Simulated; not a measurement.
LaN (zincblende type), DFT, PBEsol, all-electron LAPW, scalar-relativistic, on 1 thread of Arm Neoverse V2 (shared host).

Command: `dft run input.yaml --threads 1 --pin off --max-ram 2048MiB --backend cpu --events-out ev --progress --plain --runs-dir out`

```yaml
crystal:
  lattice:
    - [0.0, 2.1252450931, 2.1252450931]
    - [2.1252450931, 0.0, 2.1252450931]
    - [2.1252450931, 2.1252450931, 0.0]
  atoms:
    - { symbol: La, position: [0.0, 0.0, 0.0] }
    - { symbol: "N", position: [0.25, 0.25, 0.25] }
kpoints:
  mp_grid: { grid: [13, 13, 13] }
  band_path:
    path:
      - [0.0, 0.0, 0.0]
      - [-0.5, -0.5, 0.0]
      - [-0.375, -0.375, 0.25]
      - [-0.375, 0.0, 0.375]
      - [0.0, 0.0, 0.0]
      - [0.0, 0.0, 0.5]
      - [-0.5, -0.25, 0.25]
      - [-0.5, -0.5, 0.0]
    npoints: 8
scf:
  occupations: { method: fermi_dirac, width: 0.08 }
hamiltonian:
  xc: pbesol
  pseudopotentials: { kind: all_electron, lapw: { basis_error: 0.001 } }
output:
  forces: true
  stress: true
  eigenvalues: true
  populations: true
  dos: { projected: true, de: 0.2, e_range: [-14, 8] }
```

(1) How large is the problem that the program sets up?

(2) About how long does it take?

Results:

(1) 84 irreducible k-points, 459 plane waves at Γ, 22 bands.

(2) 35 s of wall time for 7 SCF iterations. Times on shared machines scatter by tens of per cent.
